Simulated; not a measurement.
Input

```yaml
crystal:
  lattice:
    - [-1.5018985143, 1.500856029, 1.1667898851]
    - [1.500856029, -1.5018985143, 1.1667898851]
    - [2.792565781, 2.792565781, -1.1686991989]
  atoms:
    - { symbol: Mn, position: [0.9998791685, 0.0001208315, 1.0], spin: 1.472 }
    - { symbol: Mn, position: [0.7501208315, 0.2498791685, 0.5], spin: 1.472 }
hamiltonian:
  xc: r2scan
  pseudopotentials:
    kind: paw
    paw:
      Mn: "pseudopotentials/Mn.paw"
basis:
  ecutwfc: 500
  fft_grid_basis: typed
kpoints:
  mp_grid: { grid: [17, 17, 9], shift: [0, 0, 0] }
magnetization:
  spin_polarized: true
scf:
  occupations: { method: fermi_dirac, width: 0.05 }
  lower_state_search: "off"
output:
  stress: true
```

and its output:

```
Engine: dft, x86_64-unknown-linux-gnu
Pseudopotentials: kind: paw
Pseudopotential: Mn, paw, valence charge 15, recommended cutoff 500 eV (meta_gga) 
Functional definition: r2SCAN
  parameter k0 = 0.174
  parameter k1 = 0.065
  parameter a1 = 4.9479
  exchange = r2scan_x(k0 = k0, k1 = k1, a1 = a1)
  correlation = r2scan_c
Crystal: 2 atoms, lattice volume = 19.564 Å³
Basis set: ecut = 500 eV, 513 PW (Γ), exchange–correlation on 72×72×128 points (64 copies of the dense FFT grid, shifted against one another)
Bands: 21, of which v1, the nominal top of the filled ones, is band 15 counted from 1 (14 counted from 0)
Symmetry: 4 space group operations
Space group: C2/c (ITA 15), of the structure as read, at distance tolerance 2.7e-5 Å
Magnetic group: BNS 15.85 (UNI 92), of the structure as read, at distance tolerance 2.7e-5 Å
k-points: 693 of 2601
Non-local potential: Mn, projectors of the file, l = 0: 3, l = 1: 2, l = 2: 3, l = 3: 1
PAW form: soft (Blöchl's): semilocal exchange-correlation on the pseudo side does not see the compensation charge
PAW frozen core: Mn, regenerated for the run's functional (the file was generated under x = pbe(κ = 0.804, μ = 0.2195149727645171), c = pbe(β = 0.06672455060314922))
PAW one-centre angular grid: Mn, 590 points (default); XC on 160 Gauss nodes
Initial density: superposition of atomic densities (chi_scale 0.1, normalization cell)
Starting moments: Σ|m| = 2.944 μB on 2 of 2 sites
Initial wavefunctions: pseudopotential atomic-orbital guess
Functional: x = r2scan, c = r2scan; τ floored in thin density (d = 2e-4 eV/Å³)
SCF iter   1: F=-7805.353640 eV  HF=-7806.793274 eV  |F-HF|=1.44e0  |Δ(HF+E_count)|=         —  Δρ=1.00e-1 (↑1.00e-1 ↓4.29e-2)  dr2=2.21e0  dr2_τ=3.98e-2  dr2_m=3.04e-1  M=2.113 μB ∫|m|=2.118 μB  β_m=0.30  ethr=3.10e-3  ⟨swp⟩=3.5  Hψ=111079  notcnv=0
SCF iter   2: F=-7806.411099 eV  HF=-7806.544148 eV  |F-HF|=1.33e-1  |Δ(HF+E_count)|=   2.49e-1  Δρ=4.76e-2 (↑4.76e-2 ↓2.49e-2)  dr2=4.53e-1  dr2_τ=1.45e-2  dr2_m=1.11e-1  M=2.148 μB ∫|m|=2.164 μB  β_m=0.30  ethr=3.10e-3  ⟨swp⟩=2.8  Hψ=63419  notcnv=0  defer=677  κ⁻¹=1.0e0(r=1)
SCF iter   3: F=-7806.633999 eV  HF=-7806.543340 eV  |F-HF|=9.07e-2  |Δ(HF+E_count)|=   8.08e-4  Δρ=1.89e-2 (↑1.63e-2 ↓1.89e-2)  dr2=2.35e-2  dr2_τ=2.64e-3  dr2_m=4.30e-2  M=2.170 μB ∫|m|=2.201 μB  β_m=0.30  ethr=1.51e-3  ⟨swp⟩=2.3  Hψ=52877  notcnv=0  defer=677  κ⁻¹=2.2e-3(r=2)
SCF iter   4: F=-7806.653439 eV  HF=-7806.613227 eV  |F-HF|=4.02e-2  |Δ(HF+E_count)|=   6.99e-2  Δρ=1.54e-2 (↑9.88e-3 ↓1.54e-2)  dr2=1.94e-2  dr2_τ=6.60e-4  dr2_m=2.28e-2  M=2.167 μB ∫|m|=2.210 μB  β_m=1.00  ethr=7.82e-5  ⟨swp⟩=3.0  Hψ=72565  notcnv=0  defer=659  κ⁻¹=6.0e-5(r=3)
SCF iter   5: F=-7806.675927 eV  HF=-7806.662268 eV  |F-HF|=1.37e-2  |Δ(HF+E_count)|=   4.90e-2  Δρ=4.88e-3 (↑4.88e-3 ↓2.69e-3)  dr2=8.14e-4  dr2_τ=9.26e-5  dr2_m=2.36e-3  M=2.150 μB ∫|m|=2.234 μB  β_m=1.00  ethr=6.45e-5  ⟨swp⟩=2.0  Hψ=65323  notcnv=0  defer=655  κ⁻¹=4.4e-5(r=4)
SCF iter   6: F=-7806.681749 eV  HF=-7806.667761 eV  |F-HF|=1.40e-2  |Δ(HF+E_count)|=   5.49e-3  Δρ=4.15e-3 (↑4.15e-3 ↓1.54e-3)  dr2=9.23e-4  dr2_τ=2.68e-5  dr2_m=1.09e-3  M=2.166 μB ∫|m|=2.263 μB  β_m=1.00  ethr=2.71e-6  ⟨swp⟩=2.0  Hψ=62648  notcnv=0  defer=648  κ⁻¹=3.1e-6(r=5)
SCF iter   7: F=-7806.685034 eV  HF=-7806.673445 eV  |F-HF|=1.16e-2  |Δ(HF+E_count)|=   5.68e-3  Δρ=4.82e-3 (↑4.82e-3 ↓1.79e-3)  dr2=2.26e-3  dr2_τ=3.95e-5  dr2_m=7.97e-4  M=2.189 μB ∫|m|=2.288 μB  β_m=1.00  ethr=2.71e-6  ⟨swp⟩=2.0  Hψ=55857  notcnv=0  defer=648  κ⁻¹=2.2e-7(r=6)
SCF iter   8: F=-7806.685974 eV  HF=-7806.679684 eV  |F-HF|=6.29e-3  |Δ(HF+E_count)|=   6.24e-3  Δρ=6.97e-3 (↑6.97e-3 ↓3.57e-3)  dr2=6.46e-3  dr2_τ=1.05e-4  dr2_m=8.85e-4  M=2.214 μB ∫|m|=2.314 μB  β_m=1.00  ethr=2.71e-6  ⟨swp⟩=2.5  Hψ=60862  notcnv=0  defer=648  κ⁻¹=2.1e-7(r=7)
SCF iter   9: F=-7806.688993 eV  HF=-7806.681769 eV  |F-HF|=7.22e-3  |Δ(HF+E_count)|=   2.08e-3  Δρ=3.05e-3 (↑3.05e-3 ↓1.48e-3)  dr2=1.08e-3  dr2_τ=3.16e-5  dr2_m=2.60e-4  M=2.227 μB ∫|m|=2.328 μB  β_m=1.00  ethr=2.71e-6  ⟨swp⟩=2.0  Hψ=61828  notcnv=0  defer=648  κ⁻¹=1.4e-9(r=8)
SCF iter  10: F=-7806.690304 eV  HF=-7806.685138 eV  |F-HF|=5.17e-3  |Δ(HF+E_count)|=   3.37e-3  Δρ=2.85e-3 (↑2.85e-3 ↓1.45e-3)  dr2=8.17e-4  dr2_τ=2.04e-5  dr2_m=2.41e-4  M=2.241 μB ∫|m|=2.343 μB  β_m=1.00  ethr=2.71e-6  ⟨swp⟩=2.1  Hψ=43825  notcnv=0  defer=648  κ⁻¹=7.9e-9(r=8)
SCF iter  11: F=-7806.691200 eV  HF=-7806.687454 eV  |F-HF|=3.75e-3  |Δ(HF+E_count)|=   2.32e-3  Δρ=2.46e-3 (↑2.46e-3 ↓1.24e-3)  dr2=6.20e-4  dr2_τ=1.47e-5  dr2_m=1.88e-4  M=2.254 μB ∫|m|=2.356 μB  β_m=1.00  ethr=2.71e-6  ⟨swp⟩=1.3  Hψ=35350  notcnv=0  defer=648  κ⁻¹=4.1e-8(r=8)
SCF iter  12: F=-7806.691900 eV  HF=-7806.689080 eV  |F-HF|=2.82e-3  |Δ(HF+E_count)|=   1.63e-3  Δρ=1.97e-3 (↑1.97e-3 ↓1.12e-3)  dr2=3.58e-4  dr2_τ=1.06e-5  dr2_m=1.31e-4  M=2.265 μB ∫|m|=2.367 μB  β_m=1.20  ethr=2.07e-6  ⟨swp⟩=1.8  Hψ=38295  notcnv=0  defer=648
Mixer restart at iter 12: flushing history
spin-set hold released at iteration 12 (site moments contracting): the magnetisation degrees of freedom join the quasi-Newton model from the next iteration; the mixer history was flushed
SCF iter  13: F=-7806.692390 eV  HF=-7806.690040 eV  |F-HF|=2.35e-3  |Δ(HF+E_count)|=   9.60e-4  Δρ=1.22e-3 (↑1.22e-3 ↓9.07e-4)  dr2=1.44e-4  dr2_τ=5.01e-6  dr2_m=4.88e-5  M=2.274 μB ∫|m|=2.377 μB  β_m=1.20  ethr=1.19e-6  ⟨swp⟩=2.3  Hψ=48186  notcnv=0  defer=648  κ⁻¹=1.0e0(r=1)
SCF iter  14: F=-7806.693018 eV  HF=-7806.691945 eV  |F-HF|=1.07e-3  |Δ(HF+E_count)|=   1.91e-3  Δρ=7.12e-4 (↑7.12e-4 ↓5.53e-4)  dr2=2.61e-5  dr2_τ=1.30e-6  dr2_m=3.80e-5  M=2.293 μB ∫|m|=2.396 μB  β_m=1.20  ethr=4.79e-7  ⟨swp⟩=2.0  Hψ=56436  notcnv=0  defer=648  κ⁻¹=1.3e-1(r=2)
Error: SIGTERM received: cancelled by the caller after 14 completed SCF iterations
```

The calculation hadn't finished when its time ran out.

The r2SCAN equation of state behind this (2 atoms in its input) was stopped at its time limit after 1.8 min of wall time on one thread of Intel Xeon Platinum 8259CL (Skylake/Cascade Lake). Command: `dft run input.yaml --threads 1 --pin off --max-ram 3584MiB --backend cpu --events-out ev --progress --plain --runs-dir out`. The host was shared with other jobs. The program was a development build.
